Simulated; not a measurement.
Input

```yaml
crystal:
  lattice:
    - [-1.596901131, 1.596901131, 1.596901131]
    - [1.596901131, -1.596901131, 1.596901131]
    - [1.596901131, 1.596901131, -1.596901131]
  atoms:
    - { symbol: Ta, position: [0.0, 0.0, 0.0] }
hamiltonian:
  xc: pbesol
  pseudopotentials:
    kind: paw
    paw:
      Ta: "pseudopotentials/Ta.paw"
basis:
  ecutwfc: 420
  fft_grid_basis: typed
kpoints:
  mp_grid: { grid: [22, 22, 22], shift: [0, 0, 0] }
magnetization:
  spin_polarized: false
scf:
  occupations: { method: fermi_dirac, width: 0.1 }
output:
  stress: true
```

Terminal output

```
Warning: the record states the generating functional pbe (its physics header spells it `PBE`), which answers neither for hamiltonian.xc's functional nor for the pbesol family's — results may be inconsistent (PPs are generated against a specific XC)
Engine: dft, x86_64-unknown-linux-gnu
Pseudopotentials: kind: paw
Pseudopotential: Ta, paw, valence charge 13, recommended cutoff 420 eV (normal) 
Functional definition: PBEsol
  exchange = pbesol_x
  correlation = pbesol_c
Crystal: 1 atoms, lattice volume = 16.289 Å³
Basis set: ecut = 420 eV, 321 PW (Γ)
Bands: 11, of which v1, the nominal top of the filled ones, is band 7 counted from 1 (6 counted from 0)
Symmetry: 48 space group operations
Space group: Im-3m (ITA 229), of the structure as read, at distance tolerance 2.5e-5 Å
k-points: 328 of 10648
Non-local potential: Ta, projectors of the file, l = 0: 3, l = 1: 2, l = 2: 2, l = 3: 1
PAW form: soft (Blöchl's): semilocal exchange-correlation on the pseudo side does not see the compensation charge
PAW frozen core: Ta, regenerated for the run's functional, and the local potential with it (the file was generated under x = pbe(κ = 0.804, μ = 0.2195149727645171), c = pbe(β = 0.06672455060314922))
PAW one-centre angular grid: Ta, 590 points (default); XC on 64 Gauss nodes
Initial density: superposition of atomic densities (neutral atoms: chi_scale 0, normalization atom), corrected by the library's trained network
Initial wavefunctions: pseudopotential atomic-orbital guess
Functional: x = pbesol(κ = 0.804, μ = 0.12345679012345678), c = pbesol(β = 0.046)
SCF iter   1: F=—  HF=-9806.440442 eV  |F-HF|=—  |Δ(HF+E_count)|=         —  Δρ=2.86e-3  dr2=6.36e-4  ethr=1.77e-3  ⟨swp⟩=5.2  Hψ=20264  notcnv=0
SCF iter   2: F=—  HF=-9806.440009 eV  |F-HF|=—  |Δ(HF+E_count)|=   4.34e-4  Δρ=1.21e-3  dr2=7.34e-5  ethr=4.89e-6  ⟨swp⟩=2.2  Hψ=7616  notcnv=0
SCF iter   3: F=—  HF=-9806.440028 eV  |F-HF|=—  |Δ(HF+E_count)|=   1.94e-5  Δρ=2.40e-4  dr2=2.20e-6  ethr=5.65e-7  ⟨swp⟩=2.0  Hψ=4105  notcnv=0
iter 4 did not close the SCF: its close was put off for the readings that it lacked (scf_convergence_deferred on its scf_iter line)
SCF iter   4: F=-9806.440029 eV  HF=-9806.440029 eV  |F-HF|=4.17e-8  |Δ(HF+E_count)|=   1.16e-6  Δρ=2.43e-5  dr2=5.16e-8  ethr=1.69e-8  ⟨swp⟩=2.3  Hψ=4993  notcnv=0
iter 5 did not close the SCF: its close was put off for the readings that it lacked (scf_convergence_deferred on its scf_iter line)
SCF iter   5: F=-9806.440029 eV  HF=-9806.440029 eV  |F-HF|=9.50e-10  |Δ(HF+E_count)|=   2.64e-8  Δρ=5.37e-6  dr2=2.01e-9  ethr=3.97e-10  ⟨swp⟩=2.1  Hψ=5401  notcnv=0
SCF iter   6: F=-9806.440029 eV  HF=-9806.440029 eV  |F-HF|=2.36e-11  |Δ(HF+E_count)|=  5.11e-10  Δρ=4.96e-7  dr2=2.80e-11  ethr=1.54e-11  ⟨swp⟩=1.2  Hψ=10735  notcnv=0
SCF 1 converged in 6 iterations: F = -9806.440029 eV  dr2 = 2.80e-11
SCF converged after 6 iterations
Free energy (F): -9806.440029 eV
Harris-Foulkes:  -9806.440029 eV  (|F-HF|=2.36e-11)
Internal energy: -9806.401079 eV  (E = F + TS)
E sigma→0 (E₀):  -9806.420554 eV
Entropy (-TS):   -0.038950 eV (-38.950 meV/atom)
Fermi energy:    20.698608 eV
--- Per-component energies (eV) ---
  E_band       = -75.538260
  E_kinetic    = 370.121159
  E_local      = -492.163299  (includes V_loc(G=0)·N_el)
  E_nonlocal   = 18.867617
  E_hartree    = 174.672352
  E_xc         = -218.351050
  E_vxc        = -205.597233  (∫ρ·V_xc dr)
  E_paw        = -8273.291920  (= ΣΔE_a)
  E_vpaw       = -116.111507  (= ΣTr[D̂ρ^β])
  E_aug_tail   = 0.000171  (compensation charges beyond the density's cutoff)
  E_ewald      = -1386.469755
  E_core_change = 0.213646  (= ΣΔE_core)
  E_smearing   = -0.038950  (= −TS)
  E_closure    = 0.000000  (closes the sum)
  Σ components = -9806.440029   (vs F -9806.440029, Δ=0.00e0)
--- Stress (GPa, compression-positive) ---
       19.670063      -0.000000       0.000000
       -0.000000      19.670063      -0.000000
       -0.000000       0.000000      19.670063
  P = ⅓ Tr σ = 19.6701 GPa (196.701 kbar)
```

The PBEsol equation of state behind this took 5.4 s of wall time on one thread (processor not recorded). The program was a development build.
